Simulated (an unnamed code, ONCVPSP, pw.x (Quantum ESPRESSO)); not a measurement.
## pw.x on sc Pb: one setting changed

Potential: optimised norm-conserving Vanderbilt (ONCV), ONCVPSP 4.0.1, PBE; core [Kr] 4d10 4f14, reference 5s2 5p6 5d10 6s2 6p2; waves: 5s+6s: rc 1.40 bohr, ncon 4, nbas 7, qcut 9 1/bohr, 2 projectors; 5p+6p: rc 1.85 bohr, ncon 4, nbas 9, qcut 7.5 1/bohr, 2 projectors; 5d: rc 2.05 bohr, ncon 4, nbas 9, qcut 8.3 1/bohr, 2 projectors, debl 2.8 Ha; local part: polynomial inside 1.06 bohr (lpopt 2, dvloc0 1 Ha); core correction: Teter function, fcfact 1.75, rcfact 1.25.

The reference run (k-mesh 10³, cutoffs 85/340 Ry, Fermi–Dirac 0.01 Ry, mixing_beta 0.4, conv_thr 1e-9, no spin) gives -0.21 GPa at 34.553 Å³/atom, where all-electron LAPW gives -0.11 GPa. This run, with its own iteration cap, changes ecutwfc (ecutrho with it) to 3, a wrong or extreme entry chosen on purpose.

```
&control
  calculation='scf', prefix='x', pseudo_dir='./', outdir='./tmp', tstress=.true., disk_io='none'
/
&system
  ibrav=0, nat=1, ntyp=1, ecutwfc=3, ecutrho=12, nbnd=20,
  occupations='smearing', smearing='fd', degauss=0.01
/
&electrons
  conv_thr=1e-09, mixing_beta=0.4, electron_maxstep=70
/
ATOMIC_SPECIES
Pb 1.0 Pb.UPF
CELL_PARAMETERS angstrom
  3.25708121 0.00000000 0.00000000
  0.00000000 3.25708121 0.00000000
  0.00000000 0.00000000 3.25708121
ATOMIC_POSITIONS crystal
Pb 0.0000 0.0000 0.0000
K_POINTS automatic
10 10 10 0 0 0
```

```bash
pw.x < Pb.scf.in > Pb.scf.out
```

Problem. How does the run end?

Solution. It stops with "memory_report: more bands than PWs!".

```
Message from routine setup:
     using ibrav=0 with symmetry is DISCOURAGED, use correct ibrav instead
     lattice parameter (alat)  =       6.1550  a.u.
     unit-cell volume          =     233.1752 (a.u.)^3
     number of electrons       =        22.00
     number of Kohn-Sham states=           20
     kinetic-energy cutoff     =       3.0000  Ry
     charge density cutoff     =      12.0000  Ry
     scf convergence threshold =      1.0E-09
     Exchange-correlation= PBE
     number of k points=    56  Fermi-Dirac smearing, width (Ry)=  0.0100
     Error in routine memory_report (1):
     more bands than PWs!
```

The run took about 0.5 s on one core of a shared host (AMD EPYC 9R45 96-Core Processor, 96 threads, 376 GiB, load 53).

Quantum ESPRESSO was version 7.5.
